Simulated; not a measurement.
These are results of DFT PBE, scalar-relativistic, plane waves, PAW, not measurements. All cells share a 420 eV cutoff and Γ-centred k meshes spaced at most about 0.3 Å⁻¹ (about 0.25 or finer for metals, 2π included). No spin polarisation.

These are static total energies at zero pressure.

Two forms of LiPb₂ were relaxed alike.

A.

```cif
data_structure
_symmetry_space_group_name_H-M 'Immm'
_symmetry_Int_Tables_number 71
_cell_length_a 3.6272
_cell_length_b 5.5122
_cell_length_c 8.3423
_cell_angle_alpha 90.000
_cell_angle_beta 90.000
_cell_angle_gamma 90.000
_cell_volume 166.79
loop_
_atom_site_label
_atom_site_type_symbol
_atom_site_symmetry_multiplicity
_atom_site_Wyckoff_symbol
_atom_site_fract_x
_atom_site_fract_y
_atom_site_fract_z
_atom_site_occupancy
Li1 Li 2 a 0.00000 0.00000 0.00000 1
Pb1 Pb 4 j 0.00000 0.50000 0.80982 1
```

B.

```cif
data_structure
_symmetry_space_group_name_H-M 'I4/mmm'
_symmetry_Int_Tables_number 139
_cell_length_a 4.0970
_cell_length_b 4.0970
_cell_length_c 9.8233
_cell_angle_alpha 90.000
_cell_angle_beta 90.000
_cell_angle_gamma 90.000
_cell_volume 164.89
loop_
_atom_site_label
_atom_site_type_symbol
_atom_site_symmetry_multiplicity
_atom_site_Wyckoff_symbol
_atom_site_fract_x
_atom_site_fract_y
_atom_site_fract_z
_atom_site_occupancy
Li1 Li 2 a 0.00000 0.00000 0.00000 1
Pb1 Pb 4 e 0.00000 0.00000 0.33256 1
```

Question: Which is lower in energy, and by how much?

Answer: They are level within the accuracy (2 meV/atom apart, with A the lower in these runs). A has space group Immm (No. 71), 27.8 Å³/atom and no gap on its mesh; B has space group I4/mmm (No. 139), 27.5 Å³/atom and no gap. Counting all near atoms (those within 1.25 times the shortest distance at each site; a plus sign parts nearer from farther groups), A has Li 8+2, Pb 11 and B has Li 10, Pb 10. In A, around Li lie 8 Pb at 3.16–3.18 Å and 2 Li at 3.63 Å; Pb is surrounded by 4 Li at 3.16–3.18 Å, 1 Pb at 3.17 Å and 6 Pb at 3.45–3.63 Å. In B, around Li lie 10 Pb at 3.27–3.33 Å and 4 Li at 4.10 Å; Pb has 5 Li at 3.27–3.33 Å, 5 Pb at 3.29–3.32 Å and 4 Pb at 4.10 Å. Both come from invented guesses.

The k mesh leaves some 4 meV/atom of noise in the energy of each metallic cell. These runs have no spin–orbit coupling, which can matter for Pb. Cells relaxed within their symmetry can be saddle points.
